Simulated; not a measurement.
**Energy ranking of InReS4 structures**

Computed with an electronic-structure code, DFT PBE, scalar-relativistic, plane waves, PAW. All cells share a 420 eV cutoff and Γ-centred k meshes spaced at most about 0.3 Å⁻¹ (about 0.25 or finer for metals, 2π included). Spin is collinear in cells that carry moments; the others ran without spin or lost their moments.

Formation energies are uncorrected and refer to the elements' standard structures at the same level.

All energies are static (0 K, no zero-point motion). The comparison covers the computed candidates alone. Weakly bound directions are ill-defined at this level, which has no dispersion term (P4/mmm at 21.1 Å³/atom), and this can change margins and order among such cells. Spin–orbit coupling, which can matter for Re, is left out. The reference form of S is held partly by dispersion forces, which this level lacks. Another magnetic order may lie lower.

Invented guesses were relaxed alike, and ends that match in structure, energy and magnetic state were merged. ΔE counts from the first row. Coordination counts S atoms around In and Re (those within 1.25 times the shortest such distance or 1.15 times the sum of covalent radii; the shortest distance is added where it is long for a bond). The ends were matched against large subsets of the Crystallography Open Database and the Materials Project, so a missing match doesn't prove that a structure is unreported.

```
#           reached from  type and space group  atoms  Å³/atom                        coordination  ΔE (meV/atom)  gap on mesh (eV)           moments  in databases
1    NbVH4 type (P4/mmm)      P4/mmm (No. 123)      6     18.7                          In 8, Re 8              0              0.00              none      no match
2  Hf4AgPd type (P4/mmm)      P4/mmm (No. 123)      6     21.1                          In 8, Re 8            200              0.00              none      no match
3   SmAlCu4 type (P-6m2)       P-6m2 (No. 187)      6     22.4              In 6, Re 15 from 3.8 Å           1293              0.00  parallel, 4.2 μB      no match
4   TbHoFe4 type (F-43m)       F-43m (No. 216)      6     17.7  In 12 from 3.1 Å, Re 12 from 3.1 Å           1387              0.00  parallel, 2.3 μB      no match
```

The lowest: Space group P4/mmm (No. 123), tetragonal, a = 4.209 Å, c = 6.329 Å. In has 8 S at 2.76 Å; Re has 8 S at 2.51 Å; around S lie 2 Re at 2.51 Å, 1 S at 2.74 Å, 2 In at 2.76 Å and 4 S at 2.98 Å. Its energy over the elements is 0.00 eV/atom. The formation energy is too near zero to say whether this cell lies below the elements. An observed structure of this formula, if there is one, may be missing.

```cif
data_structure
_symmetry_space_group_name_H-M 'P 1'
_symmetry_Int_Tables_number 1
_cell_length_a 4.2090
_cell_length_b 4.2090
_cell_length_c 6.3288
_cell_angle_alpha 90.000
_cell_angle_beta 90.000
_cell_angle_gamma 90.000
_cell_volume 112.12
loop_
_atom_site_label
_atom_site_type_symbol
_atom_site_fract_x
_atom_site_fract_y
_atom_site_fract_z
_atom_site_occupancy
In1 In 0.00000 0.00000 0.00000 1
Re1 Re 0.50000 0.50000 0.50000 1
S1 S 0.50000 0.00000 0.71678 1
S2 S 0.00000 0.50000 0.28322 1
S3 S 0.50000 0.00000 0.28322 1
S4 S 0.00000 0.50000 0.71678 1
```

The second: Space group P4/mmm (No. 123), tetragonal, a = 3.033 Å, c = 13.770 Å. Around In lie 8 S at 2.74 Å and 4 In at 3.03 Å; around Re lie 8 S at 2.58 Å and 4 Re at 3.03 Å; around S on its first site lie 4 In at 2.74 Å, 4 S at 3.03 Å and 1 S at 3.41 Å; S on its second site is surrounded by 4 Re at 2.58 Å, 1 S at 2.86 Å and 4 S at 3.03 Å. Counting S atoms around In and Re, the first and the second both have In 8, Re 8. Cells relaxed within their symmetry can be saddle points. Some candidate types were left out of the draw beforehand, so a known form may be missing.
